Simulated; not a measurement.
AlIn2N3, ordered on the zincblende lattice (I-4m2) with 6 atoms a cell at its r2SCAN geometry, run in a plane-wave code at 2 levels of theory. Spin-unpolarised throughout. Whether this structure exists isn't addressed.

The r2SCAN input:
```yaml
crystal:
  lattice:
    - [-1.6845953524, 1.6845953524, 7.227574475]
    - [1.6845953524, -1.6845953524, 7.227574475]
    - [1.6845953524, 1.6845953524, -7.227574475]
  atoms:
    - { symbol: Al, position: [0.0, 0.0, 0.0] }
    - { symbol: "N", position: [0.4341327563, 0.9341327563, 0.5] }
    - { symbol: In, position: [0.3414686933, 0.3414686933, 0.0] }
    - { symbol: "N", position: [0.75, 0.25, 0.5] }
    - { symbol: In, position: [0.6585313067, 0.6585313067, 0.0] }
    - { symbol: "N", position: [0.0658672437, 0.5658672437, 0.5] }
kpoints:
  mp_grid: { grid: [10, 10, 10] }
  band_path:
    path:
      - [0.0, 0.0, 0.0]
      - [0.0, 0.0, 0.5]
      - [0.25, 0.25, 0.25]
      - [0.0, 0.5, 0.0]
      - [0.5, 0.5, -0.5]
      - [0.2635814473, 0.7364185527, -0.2635814473]
      - [-0.2635814473, 0.2635814473, 0.2635814473]
      - [-0.0271628947, 0.0271628947, 0.5]
      - [0.5, 0.5, -0.0271628947]
    npoints: 1
hamiltonian:
  xc: r2scan
scf:
  occupations: { method: fixed }
  n_extra_bands: 5
output:
  forces: true
  stress: true
  eigenvalues: true
  write_density: true
  write_potential: true
  elf: true
  volumetric_format: npy
```

Main results, then, where recorded, the levels near the gap in eV from the Fermi energy (columns number the bands from 0), one row a point of the path (Γ, X, P, N, M, S, S₀, R, G):
```
Crystal: 6 atoms, lattice volume = 82.043 Å³
Symmetry: 8 space group operations
Space group: I-4m2 (ITA 119)
```
```
Basis set: ecut = 500 eV, 2111 PW (Γ), FFT grids on a1−a2, a2, a1+a3
k-points: 102 of 1000 (time reversal used)
SCF converged after 8 iterations
Free energy (F): -12921.686297 eV
Fermi energy:    8.970024 eV
--- Forces (eV/Å), atoms counted from 1 ---
  atom   1  Al      0.00000      0.00000      0.00000
  atom   2  N       0.00000      0.00000    -0.00075
  atom   3  In      0.00000      0.00000      0.00304
  atom   4  N       0.00000      0.00000      0.00000
  atom   5  In      0.00000      0.00000    -0.00304
  atom   6  N       0.00000      0.00000      0.00075
--- Stress (GPa, compression-positive) ---
        0.000508       0.000000       0.000000
        0.000000       0.000508       0.000000
        0.000000       0.000000      -0.016380
  P = ⅓ Tr σ = -0.0051 GPa (-0.051 kbar)
```
```tsv
band_19	band_20	band_21	band_22	band_23	band_24
-0.634	0.000	0.000	0.847	4.267	4.561
-2.849	-2.292	-2.189	3.292	4.947	5.268
-2.532	-2.517	-2.214	3.812	3.857	6.027
-0.919	-0.665	-0.502	4.083	4.946	5.926
-0.931	-0.382	-0.382	2.321	3.313	4.287
-1.044	-0.694	-0.471	4.047	4.713	6.195
-1.044	-0.694	-0.471	4.047	4.713	6.195
-2.735	-2.313	-2.209	3.350	4.958	5.266
-2.735	-2.313	-2.209	3.350	4.958	5.266
```

The r2SCAN gap is direct at Γ: 0.85 eV.

PBE0. Against the first input these blocks differ (the band path and keys that only write files left aside):
```yaml
kpoints:
  mp_grid: { grid: [6, 6, 6] }
hamiltonian:
  xc: pbe0
```

```
Basis set: ecut = 420 eV, 1613 PW (Γ), FFT grids on a1−a2, a2, a1+a3
k-points: 30 of 216 (time reversal used)
hybrid outer 1: dexx = +2.806e-2 eV, tail = 4.22e-5 eV
hybrid outer 2: dexx = +6.726e-7 eV, tail = 1.08e-8 eV, Δε = 2.80e-3 eV, ΔF = 4.05e-3 eV/Å
hybrid SCF converged: 2 outer / 12 inner (+5 warm-up)
Free energy (F): -12894.045147 eV
Fermi energy:    8.075141 eV
--- Forces (eV/Å), atoms counted from 1 ---
  atom   1  Al      0.00000      0.00000      0.00000
  atom   2  N       0.00000      0.00000    -0.16706
  atom   3  In      0.00000      0.00000      0.03218
  atom   4  N       0.00000      0.00000      0.00000
  atom   5  In      0.00000      0.00000    -0.03218
  atom   6  N       0.00000      0.00000      0.16706
--- Stress (GPa, compression-positive) ---
       -1.131103       0.000000       0.000000
        0.000000      -1.131103       0.000000
        0.000000       0.000000      -1.768449
  P = ⅓ Tr σ = -1.3436 GPa (-13.436 kbar)
```
```tsv
band_19	band_20	band_21	band_22	band_23	band_24
-0.635	0.000	0.000	2.165	5.619	6.004
-3.054	-2.447	-2.350	4.585	6.356	6.652
-2.715	-2.677	-2.379	5.129	5.189	7.471
-0.986	-0.725	-0.563	5.568	6.506	7.459
-1.010	-0.425	-0.425	3.711	4.731	5.673
-1.118	-0.758	-0.527	5.541	6.217	7.796
-1.118	-0.758	-0.527	5.541	6.217	7.796
-2.940	-2.471	-2.371	4.647	6.369	6.654
-2.940	-2.471	-2.371	4.647	6.369	6.654
```

The PBE0 gap is direct at Γ: 2.17 eV. With the atoms held, the mean pressure is -1.3 GPa (compression positive). (The program warns that its thresholds are loose for a hybrid's stress.)

Small level splittings and stresses of the hybrids carry the error of their coarser meshes.

Totals of different functionals can't be compared.

Spin-orbit coupling is left out, which matters wherever the heavy atoms make up the band edges.

Wall-clock times with 6 atoms in the input: PBE band structure, 12 s; r2SCAN single point, 24 s; PBE relaxation, 52 s; r2SCAN relaxation, 92 s; PBE0 single point, 4.1 min. They ran on 4 threads of Arm Neoverse V1. Launch command: `dft run input.yaml --threads 4 --pin off --max-ram 6451MiB --backend cpu --events-out ev --progress --plain --runs-dir out`. Each time covers all that its run computed. The hosts were shared with other jobs. The program was a development build.
